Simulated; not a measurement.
# Yb vacancy in YbRh2, calculated

All numbers are calculated (PBEsol, no spin polarisation, no spin-orbit coupling; PAW set soft_2, 420 eV, k-mesh 3×3×3), not measured.

The relaxed host crystal (no gap at this level of theory):

```cif
data_structure
_symmetry_space_group_name_H-M 'P 1'
_symmetry_Int_Tables_number 1
_cell_length_a 5.2372
_cell_length_b 5.2372
_cell_length_c 5.2372
_cell_angle_alpha 60.000
_cell_angle_beta 60.000
_cell_angle_gamma 60.000
_cell_volume 101.57
loop_
_atom_site_label
_atom_site_type_symbol
_atom_site_fract_x
_atom_site_fract_y
_atom_site_fract_z
_atom_site_occupancy
Yb1 Yb 0.75000 0.75000 0.75000 1
Yb2 Yb 0.50000 0.50000 0.50000 1
Rh1 Rh 0.12500 0.12500 0.12500 1
Rh2 Rh 0.62500 0.12500 0.12500 1
Rh3 Rh 0.12500 0.62500 0.12500 1
Rh4 Rh 0.12500 0.12500 0.62500 1
```

Supercell of 24 atoms, rows of the matrix [[1,1,-1],[-1,1,-1],[-1,1,1]] times the cell vectors; Yb vacancy at (0.750, 0.750, 0.750) in fractions of the cell above. Atoms are relaxed at the host's cell. The cell loses 1 of its 8 Yb, so this is a heavily defective crystal.

Distances from the empty Yb site (Å), by shell of the perfect crystal:

```
shell  perfect crystal  relaxed, charge 0
12 Rh             3.07               3.16
 4 Yb             3.21               2.87
```

```tsv
charge	gap of the cell on the mesh (eV)
0	0.00
```

Formation energy of the neutral defect: 3.75 eV, taking atoms from and to the elements' standard states (no corrections for gases), so it belongs to those chemical potentials alone.

Caveats: 4f shell without a U, which puts 4f levels too near the Fermi level; small supercell, so energies and levels can be off by tenths of an eV; the atoms kept the symmetry of the start, so a distorted state could lie lower.

Wall time of the runs, where recorded: PBEsol single point (24 atoms), 3.8 s; PBEsol cell relaxation (6 atoms), 7.8 s; PBEsol relaxation (23 atoms), 67 s. They ran on 8 threads of Intel Xeon 6975P-C (Granite Rapids). Launch command: `dft run input.yaml --threads 8 --pin off --max-ram 14336MiB --backend cpu --events-out ev --progress --plain --runs-dir out`. The times give a sense of scale, and aren't a controlled comparison. The machines were shared with other jobs. The program was a development build.
